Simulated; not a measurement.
Crystal: IO₂, fluorite type, 3 atoms in the cell.

Level of theory: r²SCAN, all-electron LAPW, point nucleus.

k-mesh 11×11×11 Γ-centred; Fermi–Dirac smearing of 0.1 eV; no spin polarisation; no spin–orbit coupling.

```csv
V (Å³/atom),a (Å),E − E(min) (meV/atom),P (GPa)
12.711,5.3430,19.35,8.96
13.125,5.4004,3.30,3.60
13.540,5.4567,0.00,-0.92
13.954,5.5118,7.44,-4.72
14.369,5.5659,23.89,-7.91
```

Fit a third-order Birch–Murnaghan equation of state to the energies.

V₀ = 13.449 Å³/atom (a₀ = 5.445 Å), B₀ = 139 GPa, B₀′ = 4.62.

This cubic structure is a model: it isn't the usual form of the substance at ambient conditions, and such phases are metastable or hypothetical.
